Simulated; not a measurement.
A generator proposed this cell of Ti3NO2.

Space group P-3m1 (No. 164). a = 3.226 Å, b = 3.226 Å, c = 7.902 Å, α = 90.00°, β = 90.00°, γ = 120.00°
| atom | site | symmetry | x | y | z |
| --- | --- | --- | --- | --- | --- |
| Ti | 2d | 3m. | 0.3333 | 0.6667 | 0.6667 |
| Ti | 1a | -3m. | 0.0000 | 0.0000 | 0.0000 |
| N | 1b | -3m. | 0.0000 | 0.0000 | 0.5000 |
| O | 2d | 3m. | 0.3333 | 0.6667 | 0.1667 |

These are results of an electronic-structure code, DFT PBE, scalar-relativistic, plane waves, PAW, not measurements. Settings: cutoff 420 eV, Γ-centred mesh 6×6×2 on the computed 6-atom cell, Gaussian smearing of 0.10 eV; collinear spin from starting moments 1.0 1.0 1.0 0.0 0.0 0.0 μB.

Formation energies are uncorrected and refer to the elements' standard structures at the same level (N₂, O₂ as molecules).

Q: How far from equilibrium is it?

A: The pressure is -30.5 GPa (the mean over three directions, positive in compression), the largest force is 1.56 eV/Å, and the energy is −1.86 eV/atom against the elements. The shortest distance is 2.28 Å.

Q: Is it a good guess?

A: A rough one: relaxing gains about 0.29 eV/atom (the start's value is from the coarse mesh, so the gain is rough) in 16 ionic steps and ends at −2.15 eV/atom on the finer mesh. The symmetry stays P-3m1 (No. 164). The volume per atom shrinks by 17.3 %, from 11.9 to 9.8 Å³. The shortest distance goes from 2.28 Å (Ti–N and Ti–O) to 2.06 Å (Ti–N). Conventional cell: a = 2.974 Å, c = 7.690 Å. Around Ti on a site of symmetry 3m lie 3 N at 2.06 Å, 3 O at 2.20 Å and 9 Ti at 2.86–2.97 Å; N has 6 Ti at 2.06 Å; around O lie 6 Ti at 2.17–2.20 Å; 1 more site not described.

The last run used a 12×12×6 mesh (in the run's order of axes) for its 6-atom cell and Gaussian smearing of 0.10 eV. An odd number of electrons in the primitive cell allows no gap without spin; a larger cell or a magnetic state could open one. The relaxation can't lower the symmetry of the start, and the grade says only how near the guess is to its own end. Symmetry constrained the relaxation, so the result can be a saddle point.

Wall times with 6 atoms in the input, where recorded: PBE single point, 24 s; PBE cell relaxation (2 runs), 2.3 to 2.4 min each. They ran on one thread of Intel Xeon at 2.5 GHz (Skylake/Cascade Lake). Launch command: `dft run input.yaml --threads 1 --pin off --max-ram 2560MiB --backend cpu --events-out ev --progress --plain --runs-dir out`. The times give a sense of scale, and aren't a controlled comparison. The hosts were shared, so the times are rough. The program was a development build.
